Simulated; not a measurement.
## Two states of MnN

```xyz
2
Lattice="0.0000 2.2556 2.2556 2.2556 0.0000 2.2556 2.2556 2.2556 0.0000" Properties=species:S:1:pos:R:3 pbc="T T T"
Mn    0.0000    0.0000    0.0000
N     1.1278    1.1278    1.1278
```

The numbers come from plane-wave PAW DFT: PBE, 420 eV, 9×9×9 Γ-centred k points, gaussian occupations (width 0.0236 eV). Nothing was relaxed.

State A: no moments (no spin polarisation). State B: Mn1 up (collinear spin).

Task: Compare the two self-consistent states.

Result: State B is lower by 78.6 meV an atom at zero smearing.

```json
{"state": "A", "free energy (meV/atom)": "78.8", "largest moment in a small sphere (μB)": "0.00", "net moment (μB/cell)": "0.00", "gap on mesh (eV)": "0.07", "pressure (GPa)": "-32.9", "largest force (eV/Å)": "0.00"}
{"state": "B", "free energy (meV/atom)": "0.0", "largest moment in a small sphere (μB)": "2.09", "net moment (μB/cell)": "2.31", "gap on mesh (eV)": "metal", "pressure (GPa)": "-18.3", "largest force (eV/Å)": "0.00"}
```

Origin: a known structure type with other elements, at an estimated volume, so it need not be a known compound. Caveats: semilocal functionals often miss the gap of such magnets; atoms or cell far from equilibrium; the gap is not wide against the smearing.

Cost: of two timed runs behind this (inputs of 2 atoms), the shorter took 16 s of wall time and the longer 29 s, on one thread (processor not recorded). The program was a development build.
